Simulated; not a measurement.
MgS (honeycomb monolayer), relaxed with r2SCAN in a PAW code. The sheet's in-plane cell has a = 4.077 Å, b = 4.077 Å (γ = 120.0°), and its outermost atoms lie 0.00 Å apart along the normal. Around Mg lie 3 S at 2.35 Å; around S lie 3 Mg at 2.35 Å.

The axes x, y and z are those of this cell:
```xyz
2
Lattice="4.0769 0.0000 0.0000 -2.0385 3.5307 0.0000 0.0000 0.0000 24.6000" Properties=species:S:1:pos:R:3 pbc="T T F"
Mg    0.0000    2.3538    8.2001
S     2.0385    1.1769    8.1999
```
Periodic in the plane only; c spans the vacuum.

Unstrained: PBE gives an indirect gap of 3.430 eV, from K to Γ; the least direct gap is 3.908 eV at Γ. With r2SCAN the valence top lies at K and the conduction bottom at Γ, 4.113 eV higher; the smallest vertical gap, at Γ, is 4.591 eV. With HSE06 the valence top lies at K and the conduction bottom at Γ, 4.483 eV higher; the smallest vertical gap, at Γ, is 4.948 eV. Meshes: PBE 12×12×1, r2SCAN 12×12×1, HSE06 6×6×1. Strains are changes of length per length, and xy shears are angles. After each strain the atoms were relaxed again with r2SCAN within the symmetry that the strain leaves, so tilts or polar shifts that break it weren't tested; points keep the names that they have in the unstrained zone. All values are calculated for a non-magnetic cell, which may be hypothetical.

**Question.** Apply in-plane biaxial +0.5 %. How far does the gap move, against the unstrained cell?

**Answer.** PBE: the gap goes from 3.430 to 3.371 eV (-0.059 eV). r2SCAN: the gap goes from 4.113 to 4.054 eV (-0.059 eV). HSE06: the gap goes from 4.483 to 4.426 eV (-0.057 eV). The r2SCAN energy rises by 0.8 meV an atom.

**Question.** Apply xy shear, engineering strain (angle) +3.0 %. How far does the gap move, against the unstrained cell?

**Answer.** PBE: the gap goes from 3.430 to 3.421 eV (-0.009 eV); the edges go from K → Γ to (1/3, 0.354, 0) → Γ. r2SCAN: the gap goes from 4.113 to 4.103 eV (-0.010 eV); the edges go from K → Γ to (1/3, 0.354, 0) → Γ. HSE06: the gap goes from 4.483 to 4.474 eV (-0.009 eV); the edges go from K → Γ to (1/3, 0.354, 0) → Γ. The r2SCAN energy rises by 1.7 meV an atom.

**Question.** Apply uniaxial -1.0 % along x, other directions held. How far does the gap move, against the unstrained cell?

**Answer.** PBE: the gap goes from 3.430 to 3.487 eV (+0.057 eV). r2SCAN: the gap goes from 4.113 to 4.170 eV (+0.057 eV). HSE06: the gap goes from 4.483 to 4.538 eV (+0.055 eV). The r2SCAN energy rises by 1.1 meV an atom.

**Question.** Apply uniaxial +5.0 % along y, other directions held. How far does the gap move, against the unstrained cell?

**Answer.** PBE: the gap goes from 3.430 to 3.106 eV (-0.324 eV); the edges go from K → Γ to (0.365, 0.312, 0) → Γ. r2SCAN: the gap goes from 4.113 to 3.785 eV (-0.328 eV); the edges go from K → Γ to (0.365, 0.312, 0) → Γ. HSE06: the gap goes from 4.483 to 4.164 eV (-0.319 eV); the edges go from K → Γ to (0.365, 0.312, 0) → Γ. The r2SCAN energy rises by 25.5 meV an atom.

Where an edge lies off the special points, it is a point of the mesh or the k point where a search put PBE's edge or least direct gap, reused for the other functionals, whose own edges may lie a little apart.

Coordinates of k points refer to the reciprocal vectors of the primitive cell of the runs.

The meshes of the hybrids are coarse, so their gaps aren't converged to the digits shown.

For some runs the program warns that the potential is rough where the density is thin, which bears on empty states near the vacuum.

Wall-clock times with 2 atoms in the input: PBE single point (5 runs), 5.2 to 17 s each; r2SCAN single point (5 runs), 12 to 43 s each; HSE06 single point (5 runs), 70 s to 7.4 min each. They ran on 4 threads of Arm Neoverse N1. Launch command: `dft run input.yaml --threads 4 --pin off --max-ram 5529MiB --backend cpu --events-out ev --progress --plain --runs-dir out`. This isn't a like-for-like benchmark. The hosts were shared with other jobs. The program was a development build.
